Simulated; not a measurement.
# Mo2H3: stable or not

The cell was found from a structure generator's guess, not taken from experiment.

Theory: DFT PBE, scalar-relativistic, plane waves, PAW. Settings of the last relaxation (5-atom cell): 420 eV, 12×12×8 k points, Gaussian smearing of 0.10 eV, no spin polarisation.

```cif
data_structure
_symmetry_space_group_name_H-M 'P 1'
_symmetry_Int_Tables_number 1
_cell_length_a 3.0251
_cell_length_b 3.0251
_cell_length_c 4.9170
_cell_angle_alpha 90.000
_cell_angle_beta 90.000
_cell_angle_gamma 120.000
_cell_volume 38.97
loop_
_atom_site_label
_atom_site_type_symbol
_atom_site_fract_x
_atom_site_fract_y
_atom_site_fract_z
_atom_site_occupancy
H1 H 0.66667 0.33333 0.38114 1
H2 H 0.33333 0.66667 0.61886 1
H3 H 0.00000 0.00000 0.00000 1
Mo1 Mo 0.66667 0.33333 0.77471 1
Mo2 Mo 0.33333 0.66667 0.22529 1
```

Formation energies are uncorrected and refer to the elements' standard structures at the same level (H₂ as a molecule).

Problem. These tests were run: energy against the elements; random kick, then relaxation without symmetry; phonons on a 3×3×2 q mesh; elastic tensor. What do they show?

Solution.

| test | result |
| --- | --- |
| energy against the elements | 0.00 eV/atom |
| random kick, then relaxation without symmetry | returns |
| phonons on a 3×3×2 q mesh | no imaginary mode on the mesh |
| elastic tensor | least eigenvalue 119 GPa |

It fails none of these tests outright. Whether a mixture of other phases lies lower isn't tested here. Undecided within the accuracy: energy against the elements.

The k mesh leaves some 4 meV/atom of noise in the energy of each metallic cell. With hydrogen, zero-point motion can shift formation energies by some tens of meV/atom. The kick test ran on a coarse mesh. The run for the phonons used a 12×12×8 k mesh and Fermi–Dirac smearing of 0.15 eV. The run for the elastic tensor used a 12×12×8 k mesh and Fermi–Dirac smearing of 0.15 eV.

Wall-clock times, where recorded: PBE single point (2 runs, 5 atoms), 1.6 to 6.8 s each; PBE cell relaxation (2 runs, 5 atoms), 12 to 67 s each; PBE elastic-constant run (5 atoms), 6.2 min; PBE phonon run, 28 min. They ran on one thread of Intel Xeon Platinum 8259CL (Skylake/Cascade Lake). Launch command: `dft run input.yaml --threads 1 --pin off --max-ram 2560MiB --backend cpu --events-out ev --progress --plain --runs-dir out`. This isn't a like-for-like benchmark. The hosts were shared, and the program was a development build.
